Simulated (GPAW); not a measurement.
Crystal: CuO.

```xyz
4
Lattice="3.1755 0.0000 0.0000 0.0000 3.1755 0.0000 0.0000 0.0000 4.6495" Properties=species:S:1:pos:R:3 pbc="T T T"
Cu    0.0000    0.0000    0.0000
Cu    1.5877    1.5877    0.0000
O     1.5877    0.0000    1.2414
O     0.0000    1.5877    3.4081
```

The cell was built by a generator and needn't be a form met in nature.

- Program: GPAW 26.7.0
- Task: relaxation of cell and atoms
- Functional: OLYP
- Dispersion: D3(BJ)
- Potentials or basis: PAW data sets generated in the run's folder for this functional
- Cutoff: 800 eV
- Basis: pw
- k mesh: 6 × 6 × 4
- Occupations: fermi-dirac, width 0.05 eV
- Spin: no spin polarisation

At the start: pressure 10.6 GPa; volume 11.72 Å³/atom.

**Question.** How do energy, volume and symmetry change on relaxing?

**Answer.** Over 22 steps the energy falls by 721.8 meV/atom and the volume is 10.66 Å³/atom (-9.1 %); space group P4/nmm (No. 129, to 0.05 Å).

The path:
```tsv
step	energy change (eV)	largest force (eV/Å)	pressure (GPa)	volume (Å³)
1	0.0000	0.7583	10.57	46.88
2	-0.0791	0.7216	9.92	47.16
3	-0.2236	0.6585	8.71	47.69
4	-0.4113	0.5932	7.10	48.47
5	-0.6201	0.5533	5.24	49.44
6	-0.8353	0.5758	3.31	50.58
7	-1.0512	0.5913	1.37	51.79
8	-1.2473	0.5432	-0.40	52.99
9	-1.4259	0.4675	-2.05	54.18
10	-1.5860	0.5004	-3.51	55.11
11	-1.7528	0.6744	-4.54	55.51
12	-1.9680	0.9455	-5.10	55.34
13	-2.2261	0.9881	-5.56	54.70
14	-2.4517	0.7568	-5.72	53.63
15	-2.6179	0.4366	-5.25	52.15
16	-2.7295	0.1679	-3.97	50.30
17	-2.8020	0.0015	-1.96	48.17
18	-2.8484	0.0607	0.00	46.01
19	-2.8781	0.0402	0.91	44.10
20	-2.8866	0.0038	0.46	42.55
21	-2.8868	0.0034	0.35	42.58
22	-2.8871	0.0028	0.17	42.62
```

Final structure:
```
CELL_PARAMETERS angstrom
3.87113 0.00000 0.00000
0.00000 3.87113 0.00000
0.00000 0.00000 2.84416
ATOMIC_POSITIONS crystal
Cu 0.00000 0.00000 0.00000
Cu 0.50000 0.50000 0.00000
O 0.50000 0.00000 0.01193
O 0.00000 0.50000 0.98807
```

Caveat: with this Cu data set, volumes or pressures lay over 1.5 % or 2 GPa off other programs in two to four cells of ten; the real-space grid changes only in steps as the cell moves; the run has no spin polarisation; pairwise dispersion overbinds metals, which lowers pressure and volume.

Cost: the OLYP+D3(BJ) cell relaxation behind this (4 atoms in its input) took 13 min of wall time on one thread of Arm Neoverse V2. The host was shared with other jobs.
